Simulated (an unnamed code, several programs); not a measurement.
BaCd2Sb2 built on the CaAl2Si2 prototype, relaxed with r2SCAN in the unnamed code (plane waves, PAW): space group P-3m1 (No. 164), trigonal; a = 4.820 Å, c = 8.146 Å in the conventional setting, 32.77 Å³ an atom. Ba is surrounded by 6 Sb at 3.52 Å; Cd is surrounded by 4 Sb at 2.91–2.99 Å; Sb is surrounded by 4 Cd at 2.91–2.99 Å and 3 Ba at 3.52 Å. The cell was then scaled with its shape and fractional coordinates held, which makes it stiffer than a relaxed compression. All values are calculated for a non-magnetic cell, which may be hypothetical.

```
V (Å³/atom)  E (meV/atom)
     30.807         17.57
     31.790          4.13
     32.773          0.00
     34.739         14.15
```

Task: Pass a cubic E = c₀ + c₁u + c₂u² + c₃u³, with u = V − 32.527 Å³, through these points.

Result: c₀ = 0.24, c₁ = -1.997, c₂ = 4.282, c₃ = -0.2421 (meV and Å³).

Task: Where is the minimum, and what bulk modulus follows?

Result: dE/du = 0 at u = +0.238, so V₀ = 32.76 Å³. B = V₀ d²E/dV² = 32.76 × (2c₂ + 6c₃u) = 32.76 × 8.218 = 269 meV/Å³, and 1 meV/Å³ is 0.16022 GPa: 43 GPa. A third-order Birch-Murnaghan fit to all five points gives 32.77 Å³ and 43 GPa.

Task: Predict the energy and the pressure at the withheld volume, 33.756 Å³.

Result: With u = +1.229: E ≈ 3.80 meV and P = −dE/dV ≈ -1.19 GPa. The run gives 3.75 meV and, from its stress, -1.18 GPa.

Timing: 5 of the runs behind this (r2SCAN single point; inputs of 5 atoms) took 8.6 to 10 s of wall time each (median 9.6 s), on 2 threads of Arm Neoverse V2. Launch command: `dft run input.yaml --threads 2 --pin off --max-ram 3686MiB --backend cpu --events-out ev --progress --plain --runs-dir out`. The hosts were shared, and the unnamed code was a development build.
